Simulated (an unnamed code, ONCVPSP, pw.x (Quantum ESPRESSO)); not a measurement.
Equation-of-state test of one ONCV potential (ruthenium (Ru))

Ru, optimised norm-conserving Vanderbilt (ONCV), made with ONCVPSP 4.0.1.1 (patched build) (PBEsol, scalar-relativistic). Core [Ar] 3d10, reference 4s2 4p6 4d7 5s0.5 5p0.5. Waves: 4s+5s: rc 1.65 bohr, ncon 3, nbas 8, qcut 8.9 1/bohr, 3 projectors, debl 1.8 Ha; 4p+5p: rc 2.10 bohr, ncon 3, nbas 8, qcut 6.1 1/bohr, 2 projectors; 4d: rc 2.15 bohr, ncon 4, nbas 9, qcut 8.9 1/bohr, 3 projectors, debl 1.6 Ha. Local part: polynomial inside 1.50 bohr (lpopt 5, dvloc0 0 Ha). Core correction: Teter function, fcfact 2.5, rcfact 1.

Crystal test: sc Ru in pw.x 7.5, no spin, 13³ k-points, Fermi–Dirac smearing 0.01 Ry, cutoffs 70/280 Ry. The reference is all-electron LAPW (unnamed code) with the same functional, mesh and smearing; V0 and B0 come from Birch–Murnaghan fits to the pressures at five volumes. Errors are pseudo minus all-electron; Δ is the rms difference of the E(V) curves that follow from these fits, minima aligned, over ±6 % about the mean V0. Mesh and smearing are coarse, so the numbers serve the comparison and aren't converged zero-temperature values; the lattice is a test structure that the element need not adopt.

```csv
V (Å³/atom),P all-electron (GPa),P pseudo (GPa)
14.509,14.56,15.62
14.891,6.94,7.87
15.273,0.32,1.15
15.655,-5.41,-4.68
16.037,-10.37,-9.73
```

All-electron: a0 = 2.482 Å (V0 = 15.29 Å³/atom), B0 = 244.4 GPa.

Pseudopotential: mean pressure error (GPa): +0.84; a0 (Å): 2.485; a0 error (%): +0.11; B0 error (%): +0.1; Δ (meV/atom): 2.7. Atomic configuration tests: 1 of 4 tests not solved or not reliable.

**Question.** At the middle volume, how do free energy and pressure move when the wave cutoff is lowered (ecutrho kept at four times it)?

**Answer.**

```json
{"cutoff (Ry)": "32", "shift of F (meV/atom)": "+3487.4", "shift of P (GPa)": "-142.15"}
{"cutoff (Ry)": "42", "shift of F (meV/atom)": "+493.2", "shift of P (GPa)": "-30.83"}
{"cutoff (Ry)": "56", "shift of F (meV/atom)": "+16.6", "shift of P (GPa)": "-1.76"}
```

The run at the middle volume (84 k-points, 8 iterations) took about 11 s on one core of a shared host (Neoverse-V2, 32 threads, 247 GiB, load 28).
